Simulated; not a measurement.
Method: PBE, scalar-relativistic; no spin polarisation; PAW, 420 eV, Γ-centred 10×10×10 mesh, 0.05 eV Gaussian smearing; PAW files: the program's generated set soft_2.

The calculation on NaXSe2, where X is one element, gave:

```yaml
Space_group: R-3m (No. 166)
Conventional_cell: a = 4.069 Å, b = 4.069 Å, c = 21.007 Å, α = 90.00°, β = 90.00°, γ = 120.00°
Volume: 25.10 Å³/atom
Band_gap: 1.92 eV
Smallest_direct_gap: 2.87 eV
Bader_charges: Na 0.85; X 1.85; Se -1.35 e
f_electrons_orthogonalised_atomic_orbitals: X 14.00
Formation_energy_from_the_elements_0_K_uncorrected: -1.66 eV/atom
Bulk_modulus_Birch–Murnaghan: 39 GPa
Pressure_derivative_B0′: 4.6
```

Sites: Na on 3b, X on 3a, Se on 6c.

Question: Which element is X?
A. Hf
B. Tm
C. Yb
D. Lu

Answer: D. X is Lu, so the compound is NaLuSe2.

The structure was built from a prototype; whether the compound forms in it isn't claimed.

Kohn–Sham gaps of semilocal functionals lie under measured ones, often by a third or more. Scalar-relativistic only: spin–orbit splittings of the heavy atoms' levels are missing.

Wall-clock times with 4 atoms in the input, where recorded: PBE fixed-volume relaxation (7 runs), 57 to 76 s each; PBE single point, 80 s. They ran on 2 threads of Arm Neoverse V2. Each time covers all that its run computed. The hosts were shared, so the times are rough. The program was a development build.
